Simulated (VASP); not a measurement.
Runs of VASP 6.6.1 on Te2W. The cell holds a sheet with vacuum, 3 atoms: a = 3.467 Å, b = 3.467 Å, c = 19.640 Å, α = 90.00°, β = 90.00°, γ = 120.00°. The cell was built by a generator and needn't be a form met in nature.

```csv
task,level,spin,cell,k mesh,cutoff (eV),dipole correction,grid for exact exchange (PRECFOCK),screening parameter,gap on the mesh (eV),largest force (eV/Å)
work function,PBEsol,off,"P-6m2, 68.14 Å³/atom",12 × 12 × 1,520,yes,-,-,1.30,(a)
work function,HSE06,off,"P-6m2, 68.14 Å³/atom",6 × 6 × 1,520,yes,Fast,0.2 1/A,1.77,0.14
relaxation of cell and atoms,PBEsol+D4,off,relaxed,12 × 12 × 1,600,no,-,-,1.30,-
work function,PBEsol,"non-collinear, zero start, SOC","P-6m2, 68.14 Å³/atom",12 × 12 × 1,520,yes,-,-,-,0.10
```

Alike in all rows: potentials or basis VASP PAW PBE potentials, release 64 (Te, W_sv); smearing gaussian 0.03 eV.

**Question.** Estimate the missing entries.

**Answer.** (a) 0.06.

Caveats: the PAW data sets were made with another functional, which shifts forces and pressure a little; spin-orbit coupling is left out, which moves the levels of the heavy elements (some runs).

A k mesh can miss the band edges, and rows without SOC leave out spin-orbit coupling on Te, W.

Run times: 4 timed runs behind this took 62 s to 8 min of wall time each, on 4 MPI ranks of Intel Xeon Platinum 8259CL (Skylake/Cascade Lake). For example: PBEsol+D4 cell relaxation, 6.2 min. Launch command of the longest: `mpirun -np 4 vasp_ncl > vasp.out`. The hosts were shared with other jobs.
